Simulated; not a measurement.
**LaPd3 (AuCu3 type): zero-pressure volume and bulk modulus with PBE + D3(BJ)-ATM**

The task here is to estimate one member of a computed series from the others.

Program: an electronic-structure code. Level of theory: DFT PBE + D3(BJ)-ATM, scalar-relativistic, plane waves, PAW. These are calculated values, not measurements.

## The system as given

It takes space group Pm-3m (No. 221, cubic). Conventional cell: a = 4.228 Å, b = 4.228 Å, c = 4.228 Å, α = 90.00°, β = 90.00°, γ = 90.00°. La (site symmetry m-3m) has 12 Pd at 2.99 Å as nearest neighbours. Around Pd (site symmetry 4/mmm) lie 4 La at 2.99 Å and 8 Pd at 2.99 Å.

As a file:

```
La Pd
1.0
     4.22800    0.00000    0.00000
     0.00000    4.22800    0.00000
     0.00000    0.00000    4.22800
La Pd
1 3
Direct
  0.00000 0.00000 0.00000
  0.00000 0.50000 0.50000
  0.50000 0.50000 0.00000
  0.50000 0.00000 0.50000
```

At PBE, an earlier run found 0.54 GPa for this cell of 18.895 Å³/atom (6×6×6 mesh), no gap.

Set-up of the first run:

input.yaml

```yaml
crystal:
  lattice:
    - [4.2279988746, 0.0, 0.0]
    - [0.0, 4.2279988746, 0.0]
    - [0.0, 0.0, 4.2279988746]
  atoms:
    - { symbol: La, position: [0.0, 0.0, 0.0] }
    - { symbol: Pd, position: [0.0, 0.5, 0.5] }
    - { symbol: Pd, position: [0.5, 0.5, 0.0] }
    - { symbol: Pd, position: [0.5, 0.0, 0.5] }
basis:
  ecutwfc: 420
  ecutrho_ratio: 4
kpoints:
  mp_grid: { grid: [6, 6, 6] }
hamiltonian:
  xc: pbe
  dispersion: d3bjatm
scf:
  occupations: { method: gaussian, width: 0.05 }
output:
  forces: true
  stress: true
  eigenvalues: true
```

On the command line:

```sh
> dft run input.yaml --threads 4 --pin off --max-ram 6144MiB --backend cpu --events-out ev --progress --plain --runs-dir out
```

Steps of the session up to this table: At the given cell; Stepping to 18.453 Å³/atom; Stepping to 18.313 Å³/atom; Volume × 0.98 of the new zero; Volume × 1.02 of the new zero; Volume × 0.96 of the new zero; Volume × 1.04 of the new zero.

One table of the session follows, with a row left open; its other results are not shown here.

It belongs to the step «Energy and pressure against volume». 

| volume (Å³/atom) | energy (meV/atom) | pressure (GPa) |
| --- | --- | --- |
| 17.581 | 12.13 | 5.46 |
| 17.947 | ? | ? |
| 18.313 | 0.00 | 0.00 |
| 18.679 | 2.59 | -2.28 |
| 19.046 | 10.13 | -4.32 |

**Question.** Estimate the row for volume (Å³/atom) = 17.947.

Worked estimate for «energy (meV/atom)». A straight line through the neighbours (17.581, 12.13) and (18.313, 0.00) gives 12.13 + (0.00 − 12.13) × (17.947 − 17.581) / (18.313 − 17.581) = 6.07; a parabola fitted to 3 rows on both sides gives 3.18.

**Answer.** energy (meV/atom): 2.95; pressure (GPa): 2.57. In «energy (meV/atom)» the line misses by +3.12 and the parabola by +0.23.

Timing: 8 of the runs behind this (inputs of 4 atoms) needed 0.97 to 1.5 s of wall time each (median 1 s), on 4 threads of Arm Neoverse V1. Of these: PBE single point, 1.5 s. The hosts were shared, so the times are rough. The program was a development build.
